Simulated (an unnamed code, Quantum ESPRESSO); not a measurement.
# LiH(001): dielectric constant from slabs in a field, part 4 of 7

Wanted: electronic and ionic screening from finite-field slabs, the first being LiH(001), 5 layers.

Quantum ESPRESSO 7.5; plane-wave DFT, LDA, GBRV ultrasoft pseudopotentials; geometry by the unnamed code with PAW datasets.

So far. Step 6 (Electrostatic potential, 5 layers): The slope in the vacuum is 0.100 eV/Å for an applied 0.10 V/Å, as it should be. Step 7 (Clamped-ion dielectric constant from the field inside …): ε = 0.1000 / 0.0212 = 4.72.

## Step 8: Relaxing the ions, 5 layers: ions relaxed in a field of 0.0 V/Å

For the ionic share, the slab is first relaxed tightly without a field, by the same code.

The input, n5.r0.in:

```
&control
  prefix = 'n5.r0'
  outdir = './out'
  pseudo_dir = './pseudo'
  nstep = 30
  forc_conv_thr = 5e-05
  calculation = 'relax'
  tefield = .true.
  dipfield = .true.
  etot_conv_thr = 1e-07
/
&system
  ibrav = 0
  nat = 10
  ntyp = 2
  ecutwfc = 40
  ecutrho = 200
  occupations = 'fixed'
  edir = 3
  emaxpos = 0.97
  eopreg = 0.04
  eamp = 0.0
/
&electrons
  conv_thr = 1e-10
  mixing_beta = 0.5
  electron_maxstep = 120
/
&ions
/
ATOMIC_SPECIES
  Li  6.9400  li_lda_v1.4.uspp.F.UPF
  H   1.0080  h_lda_v1.4.uspp.F.UPF
CELL_PARAMETERS angstrom
  2.82842712470000 0.00000000000000 0.00000000000000
  0.00000000000000 2.82842712470000 0.00000000000000
  0.00000000000000 0.00000000000000 24.00000000000000
ATOMIC_POSITIONS crystal
  Li  0.000000000000 0.000000000000 0.335481629315
  H   0.500000000000 0.500000000000 0.333157298721
  Li  0.500000000000 0.500000000000 0.416594117981
  H   -0.000000000000 0.000000000000 0.416850447819
  Li  -0.000000000000 0.000000000000 0.499999968478
  H   0.500000000000 0.500000000000 0.500000070519
  Li  0.500000000000 0.500000000000 0.583405803976
  H   -0.000000000000 0.000000000000 0.583149634308
  Li  0.000000000000 0.000000000000 0.664518293867
  H   0.500000000000 0.500000000000 0.666842735015
K_POINTS automatic
  8 8 1 0 0 0
```

Run with:

```
OMP_NUM_THREADS=1 mpirun -n 4 pw.x -nk 4 -in n5.r0.in > n5.r0.out
```

Output:

```text
[banner, memory and clock lines left out]
Program PWSCF v.7.5 starts
[citation notice left out]

[...]
bravais-lattice index     =            0
     lattice parameter (alat)  =       5.3450  a.u.
     unit-cell volume          =    1295.6802 (a.u.)^3
     number of atoms/cell      =           10
     number of atomic types    =            2
     number of electrons       =        20.00
     number of Kohn-Sham states=           10
     kinetic-energy cutoff     =      40.0000  Ry
     charge density cutoff     =     200.0000  Ry
     scf convergence threshold =      1.0E-10
     mixing beta               =       0.5000
     number of iterations used =            8  plain     mixing
     energy convergence thresh.=      1.0E-07
     force convergence thresh. =      5.0E-05
     Exchange-correlation=  SLA  PZ   NOGX NOGC
                           (   1   1   0   0   0   0   0)
     nstep                     =           30

[...]
PseudoPot. # 1 for Li read from file:
     ./pseudo/li_lda_v1.4.uspp.F.UPF
     Pseudo is Ultrasoft, Zval =  3.0
     Generated by new atomic code, or converted to UPF format
     Using radial grid of  751 points,  5 beta functions with:
                l(1) =   0
                l(2) =   0
                l(3) =   0
                l(4) =   1
                l(5) =   1
     Q(r) pseudized with 10 coefficients,  rinner =    1.150   1.150   1.150

     PseudoPot. # 2 for H  read from file:
     ./pseudo/h_lda_v1.4.uspp.F.UPF
     Pseudo is Ultrasoft, Zval =  1.0
     Generated by new atomic code, or converted to UPF format
     Using radial grid of  615 points,  2 beta functions with:
                l(1) =   0
                l(2) =   0
     Q(r) pseudized with  8 coefficients,  rinner =    0.700

     atomic species   valence    mass     pseudopotential
     Li                3.00     6.94000     Li( 1.00)
     H                 1.00     1.00800     H ( 1.00)

     No symmetry found

[...]
number of k points=    34
[...]
Dense  grid:    61509 G-vectors     FFT dimensions: (  25,  25, 216)

     Smooth grid:    44211 G-vectors     FFT dimensions: (  24,  24, 192)

     Initial potential from superposition of free atoms

     starting charge      17.7462, renormalised to      20.0000

     negative rho (up, down):  9.305E-05 0.000E+00

     Adding external electric field

     Computed dipole along edir(3) :
        Dipole               -0.0000 Ry au,         -0.0000 Debye
        Dipole field         -0.0000 Ry au,

        Potential amp.        0.0000 Ry
        Total length         43.5393 bohr

     Starting wfcs are   30 randomized atomic wfcs

     Self-consistent Calculation

     iteration #  1     ecut=    40.00 Ry     beta= 0.50
     Davidson diagonalization with overlap
     ethr =  1.00E-02,  avg # of iterations =  1.0

     negative rho (up, down):  1.499E-05 0.000E+00

     Adding external electric field

     Computed dipole along edir(3) :
        Dipole               -0.0004 Ry au,         -0.0011 Debye
        Dipole field         -0.0000 Ry au,

        Potential amp.        0.0004 Ry
        Total length         43.5393 bohr

     total energy              =     -77.51317076 Ry
     estimated scf accuracy    <       0.80089372 Ry

     iteration #  2     ecut=    40.00 Ry     beta= 0.50
[...]
negative rho (up, down):  3.938E-05 0.000E+00

[...]
Dipole                0.0003 Ry au,          0.0008 Debye
[...]
total energy              =     -77.48171266 Ry
     estimated scf accuracy    <       0.12074812 Ry

     iteration #  3     ecut=    40.00 Ry     beta= 0.50
[...]
negative rho (up, down):  5.189E-05 0.000E+00

[...]
Dipole                0.0001 Ry au,          0.0004 Debye
[...]
total energy              =     -77.52830882 Ry
     estimated scf accuracy    <       0.00923359 Ry

     iteration #  4     ecut=    40.00 Ry     beta= 0.50
[...]
negative rho (up, down):  8.520E-05 0.000E+00

[...]
Dipole                0.0001 Ry au,          0.0003 Debye
[...]
total energy              =     -77.52958252 Ry
     estimated scf accuracy    <       0.00415247 Ry

     iteration #  5     ecut=    40.00 Ry     beta= 0.50
[...]
negative rho (up, down):  1.022E-04 0.000E+00

[...]
Dipole                0.0001 Ry au,          0.0002 Debye
[...]
total energy              =     -77.52994129 Ry
     estimated scf accuracy    <       0.00059269 Ry

     iteration #  6     ecut=    40.00 Ry     beta= 0.50
[...]
negative rho (up, down):  1.034E-04 0.000E+00

[...]
Dipole                0.0000 Ry au,          0.0001 Debye
[...]
total energy              =     -77.53001814 Ry
     estimated scf accuracy    <       0.00001589 Ry

[...]
iteration # 16     ecut=    40.00 Ry     beta= 0.50
[...]
negative rho (up, down):  1.060E-04 0.000E+00

[...]
Dipole               -0.0000 Ry au,         -0.0000 Debye
[...]
total energy              =     -77.53003507 Ry
     estimated scf accuracy    <          5.8E-09 Ry

     iteration # 17     ecut=    40.00 Ry     beta= 0.50
[...]
negative rho (up, down):  1.060E-04 0.000E+00

[...]
Dipole               -0.0000 Ry au,         -0.0000 Debye
[...]
total energy              =     -77.53003507 Ry
     estimated scf accuracy    <          5.1E-09 Ry

     iteration # 18     ecut=    40.00 Ry     beta= 0.50
[...]
negative rho (up, down):  1.060E-04 0.000E+00

[...]
Dipole               -0.0000 Ry au,         -0.0000 Debye
[...]
total energy              =     -77.53003507 Ry
     estimated scf accuracy    <          1.7E-10 Ry

     iteration # 19     ecut=    40.00 Ry     beta= 0.50
[...]
negative rho (up, down):  1.060E-04 0.000E+00

[...]
Dipole               -0.0000 Ry au,         -0.0000 Debye
[...]
End of self-consistent calculation

          k = 0.0000 0.0000 0.0000 (  5515 PWs)   bands (ev):

   -45.9840 -45.9840 -45.8438 -45.7636 -45.7562  -7.8051  -7.1551  -6.1543
    -4.8909  -3.4372

          k = 0.0000 0.1250 0.0000 (  5581 PWs)   bands (ev):

   -45.9811 -45.9811 -45.8402 -45.7612 -45.7548  -7.6264  -6.9878  -6.0059
    -4.7783  -3.4087

[...]
highest occupied level (ev):    -1.9795

!    total energy              =     -77.53003507 Ry
     estimated scf accuracy    <          9.7E-11 Ry

     The total energy is the sum of the following terms:
     one-electron contribution =    -505.26172143 Ry
     hartree contribution      =     246.88541729 Ry
     xc contribution           =     -19.59542344 Ry
     ewald contribution        =     200.44169251 Ry
     electric field correction =       0.00000000 Ry

     convergence has been achieved in  19 iterations

     Forces acting on atoms (cartesian axes, Ry/au):

     atom    1 type  1   force =    -0.00000001   -0.00000001    0.00222094
     atom    2 type  2   force =     0.00000000    0.00000000    0.00333260
     atom    3 type  1   force =    -0.00000000    0.00000000   -0.00005768
     atom    4 type  2   force =     0.00000001    0.00000000   -0.00017868
     atom    5 type  1   force =     0.00000001    0.00000001    0.00000032
     atom    6 type  2   force =    -0.00000000   -0.00000000   -0.00000038
     atom    7 type  1   force =    -0.00000000    0.00000000    0.00005825
     atom    8 type  2   force =     0.00000001   -0.00000000    0.00017801
     atom    9 type  1   force =    -0.00000002   -0.00000000   -0.00222044
     atom   10 type  2   force =     0.00000000   -0.00000000   -0.00333294

     Total force =     0.005670     Total SCF correction =     0.000015

     BFGS Geometry Optimization
     Energy error            =      3.2E-05 Ry
     Gradient error          =      3.3E-03 Ry/Bohr

     number of scf cycles    =   1
     number of bfgs steps    =   0

     energy             new  =     -77.5300350706 Ry

     new trust radius        =       0.0033329382 bohr
     new conv_thr            =            1.0E-10 Ry

ATOMIC_POSITIONS (crystal)
Li              -0.0000000014       -0.0000000025        0.3355305989
H                0.5000000002        0.5000000002        0.3332307794
Li               0.4999999998        0.5000000004        0.4165928462
H                0.0000000014        0.0000000005        0.4168465081
Li               0.0000000018        0.0000000015        0.4999999755
H                0.4999999999        0.5000000000        0.5000000621
Li               0.4999999996        0.5000000006        0.5834070884
H                0.0000000014       -0.0000000002        0.5831535592
Li              -0.0000000032       -0.0000000005        0.6644693353
H                0.5000000005        0.5000000000        0.6667692469

[...]
NEW-OLD atomic charge density approx. for the potential

     negative rho (up, down):  1.059E-04 0.000E+00

     Adding external electric field

     Computed dipole along edir(3) :
        Dipole               -0.0000 Ry au,         -0.0000 Debye
        Dipole field         -0.0000 Ry au,

        Potential amp.        0.0000 Ry
        Total length         43.5393 bohr

[...]
!    total energy              =     -77.53006565 Ry
[...]
Total force =     0.005529     Total SCF correction =     0.000013
[...]
number of bfgs steps    =   1
[...]
energy             new  =     -77.5300656503 Ry
[...]
WARNING: bfgs curvature condition failed, Theta= 0.821
     new trust radius        =       0.0036662320 bohr
[...]
!    total energy              =     -77.53009973 Ry
[...]
Total force =     0.005380     Total SCF correction =     0.000010
[...]
number of bfgs steps    =   2
[...]
energy             new  =     -77.5300997294 Ry
[...]
new trust radius        =       0.0054993481 bohr
[...]
!    total energy              =     -77.53014946 Ry
[...]
Total force =     0.005165     Total SCF correction =     0.000007
[...]
number of bfgs steps    =   3
[...]
energy             new  =     -77.5301494592 Ry
[...]
new trust radius        =       0.0082490221 bohr
[...]
!    total energy              =     -77.53022190 Ry
[...]
Total force =     0.004859     Total SCF correction =     0.000008
[...]
number of bfgs steps    =   4
[...]
energy             new  =     -77.5302219049 Ry
[...]
new trust radius        =       0.0123735331 bohr
[...]
!    total energy              =     -77.53032100 Ry
[...]
Total force =     0.004448     Total SCF correction =     0.000003
[...]
number of bfgs steps    =   5
[...]
energy             new  =     -77.5303210041 Ry
[...]
new trust radius        =       0.0185602997 bohr
[...]
!    total energy              =     -77.53131468 Ry
[...]
Total force =     0.000153     Total SCF correction =     0.000003
[...]
number of bfgs steps    =  20
[...]
energy             new  =     -77.5313146808 Ry
[...]
new trust radius        =       0.0002888998 bohr
[...]
Self-consistent Calculation

     iteration #  1     ecut=    40.00 Ry     beta= 0.50
     Davidson diagonalization with overlap
     ethr =  1.00E-06,  avg # of iterations =  2.0

     Threshold (ethr) on eigenvalues was too large:
     Diagonalizing with lowered threshold

     Davidson diagonalization with overlap
     ethr =  1.05E-09,  avg # of iterations =  4.8

     negative rho (up, down):  1.121E-04 0.000E+00

     Adding external electric field

     Computed dipole along edir(3) :
        Dipole               -0.0000 Ry au,         -0.0000 Debye
        Dipole field         -0.0000 Ry au,

        Potential amp.        0.0000 Ry
        Total length         43.5393 bohr

     total energy              =     -77.53131533 Ry
     estimated scf accuracy    <       0.00000076 Ry

[...]
iteration #  9     ecut=    40.00 Ry     beta= 0.50
[...]
negative rho (up, down):  1.122E-04 0.000E+00

[...]
Dipole               -0.0000 Ry au,         -0.0000 Debye
[...]
End of self-consistent calculation

          k = 0.0000 0.0000 0.0000 (  5515 PWs)   bands (ev):

   -45.9613 -45.9612 -45.7917 -45.6980 -45.6893  -7.8812  -7.2105  -6.1771
    -4.8538  -3.3296

          k = 0.0000 0.1250 0.0000 (  5581 PWs)   bands (ev):

   -45.9584 -45.9583 -45.7878 -45.6956 -45.6880  -7.7032  -7.0442  -6.0309
    -4.7456  -3.3104

[...]
highest occupied level (ev):    -2.0181

!    total energy              =     -77.53131558
```

Step by step (22 of 29):

```
step  energy less that of the first step (eV)  largest force (eV/Å)
   1                                   0.0000                0.0857
   2                                  -0.0004                0.0830
   4                                  -0.0016                0.0758
   5                                  -0.0025                0.0695
   6                                  -0.0039                0.0602
   8                                  -0.0078                0.0393
   9                                  -0.0097                0.0548
  10                                  -0.0104                0.0677
  12                                  -0.0119                0.0690
  13                                  -0.0135                0.0669
  14                                  -0.0157                0.0566
  16                                  -0.0173                0.0224
  17                                  -0.0174                0.0134
  18                                  -0.0174                0.0075
  20                                  -0.0174                0.0020
  21                                  -0.0174                0.0039
  22                                  -0.0174                0.0022
  24                                  -0.0174                0.0032
  25                                  -0.0174                0.0033
  26                                  -0.0174                0.0029
  28                                  -0.0174                0.0016
  29                                  -0.0174                0.0008
```

The atoms that moved most (Å):

```
atom     dx     dy      dz  length
 H10  0.000  0.000  -0.123   0.123
  H2  0.000  0.000   0.123   0.123
 Li1  0.000  0.000   0.112   0.112
 Li9  0.000  0.000  -0.112   0.112
 Li3  0.000  0.000   0.061   0.061
 Li7  0.000  0.000  -0.061   0.061
  H8  0.000  0.000  -0.059   0.059
  H4  0.000  0.000   0.059   0.059
```

The relaxed structure:

```xyz
10
Lattice="2.8284 0.0000 0.0000 0.0000 2.8284 0.0000 0.0000 0.0000 24.0000" Properties=species:S:1:pos:R:3
Li    0.0000    0.0000    8.1635
H     1.4142    1.4142    8.1186
Li    1.4142    1.4142   10.0591
H     0.0000    0.0000   10.0635
Li    0.0000    0.0000   12.0000
H     1.4142    1.4142   12.0000
Li    1.4142    1.4142   13.9409
H     0.0000    0.0000   13.9365
Li    0.0000    0.0000   15.8365
H     1.4142    1.4142   15.8814
```

The relaxation lowers the energy by 2 meV an atom.

Numbers from this step:

- free energy: -1054.8673 eV
- dipole along the normal: 0 e·Å
- valence top, on the run's zero: -2.018 eV

## Step 9: Potential by pp.x, 5 layers

The input, n5.r0.pot.in:

```
&inputpp
  prefix = 'n5.r0'
  outdir = './out'
  filplot = 'n5.r0.pot.dat'
  plot_num = 11
/
```

Run with:

```
OMP_NUM_THREADS=1 mpirun -n 4 pp.x -in n5.r0.pot.in > n5.r0.pot.out
```

This step gave:

```
slope of the potential above                                          : 3.69e-5 eV/Å
upper vacuum line continued to the top atoms, over the valence top    : 4.206 eV
slope of the potential below                                          : -2.64e-5 eV/Å
lower vacuum line continued to the bottom atoms, over the valence top : 4.206 eV
vacuum level at the upper face over the valence top of the mesh       : 4.206 eV
vacuum level at the lower face over the valence top of the mesh       : 4.206 eV
```

[end of part 4 of 7]

[Logs are printed without paths, hosts, clocks, repeated set-up lines and the standing remarks that a program may print on its own settings, such as how far it seeks lower states.]

[Hosts, paths, dates, database ids (printed as entryN), source tags and the programs' standing remarks are cut or masked in the printed files.]

[Maps of the electrostatic potential energy from the unnamed code leave out the sawtooth potential of an applied field or a dipole correction, so their vacuum need not be flat; planar profiles and work functions include it.]
